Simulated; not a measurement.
Theory: DFT PBE, scalar-relativistic, plane waves, PAW. All cells share a 420 eV cutoff and Γ-centred k meshes spaced about 0.3 Å⁻¹ or finer (0.25 for metals, 2π included). No spin polarisation.

These are static total energies at zero pressure.

Two forms of Al4GaRu2 were relaxed alike.

A.

```yaml
crystal:
  lattice:
    - [6.04922, 0.00000, 0.00000]
    - [0.00000, 6.04922, 0.00000]
    - [0.00000, 0.00000, 2.94473]
  atoms:
    - { symbol: Al, position: [0.73374, 0.73374, 0.00000] }
    - { symbol: Al, position: [0.26626, 0.26626, 0.00000] }
    - { symbol: Al, position: [0.26626, 0.73374, 0.00000] }
    - { symbol: Al, position: [0.73374, 0.26626, 0.00000] }
    - { symbol: Ga, position: [0.00000, 0.00000, 0.50000] }
    - { symbol: Ru, position: [0.50000, 0.00000, 0.50000] }
    - { symbol: Ru, position: [0.00000, 0.50000, 0.50000] }
```

B.

```yaml
crystal:
  lattice:
    - [3.36976, -3.76554, 0.00000]
    - [3.36976, 3.76554, 0.00000]
    - [-0.23330, 0.00000, 4.37627]
  atoms:
    - { symbol: Al, position: [0.34466, 0.97466, 0.25608] }
    - { symbol: Al, position: [0.65534, 0.02534, 0.74392] }
    - { symbol: Al, position: [0.02534, 0.65534, 0.74392] }
    - { symbol: Al, position: [0.97466, 0.34466, 0.25608] }
    - { symbol: Ga, position: [0.50000, 0.50000, 0.00000] }
    - { symbol: Ru, position: [0.83734, 0.83734, 0.24234] }
    - { symbol: Ru, position: [0.16266, 0.16266, 0.75766] }
```

Problem. Which form is favoured at zero pressure, and by what margin per atom?

Solution. B is lower, by 152 meV/atom. A has space group P4/mmm (No. 123), 15.4 Å³/atom and no gap on its mesh; B has space group C2/m (No. 12), 15.9 Å³/atom and no gap. Counting all near atoms (those within 1.25 times the shortest distance at each site; a plus sign parts nearer from farther groups), A has Al 12, Ga 14, Ru 8+4 and B has Al 11, Ga 2+8, Ru 9+1. In A, around Al lie 4 Ru at 2.60 Å, 2 Ga at 2.71 Å, 4 Al at 2.83–2.94 Å and 2 Al at 3.22 Å; around Ga lie 8 Al at 2.71 Å, 2 Ga at 2.94 Å and 4 Ru at 3.02 Å; Ru is surrounded by 8 Al at 2.60 Å, 2 Ru at 2.94 Å and 2 Ga at 3.02 Å. In B, Al has 4 Ru at 2.58–2.66 Å, 1 Al at 2.60 Å, 2 Al at 2.79 Å, 2 Ga at 2.81–2.96 Å and 2 Al at 3.03–3.11 Å; Ga has 2 Ru at 2.46 Å and 8 Al at 2.81–2.96 Å; around Ru lie 1 Ga at 2.46 Å, 8 Al at 2.58–2.66 Å and 2 Ru at 3.06–3.13 Å. Both come from trial cells of a structure search.

Trial moments fell under 0.15 μB along the way in P4/mmm and C2/m; another start might hold them. With atoms moved at random, B came back. A had no clear such test and can be a saddle point.

Wall time of the runs, where recorded: PBE single point (2 runs, 7 atoms), 24 to 25 s each on one thread; PBE cell relaxation (2 runs, 7 atoms), 98 s to 1.7 min each on one thread; PBE phonon run, 5.7 min on 3 threads. They ran on Arm Neoverse V1. Launch command of the longest: `dft run input.yaml --threads 3 --pin off --max-ram 7680MiB --backend cpu --events-out ev --progress --plain --runs-dir out`. The times give a sense of scale, and aren't a controlled comparison. The hosts were shared, and the program was a development build.
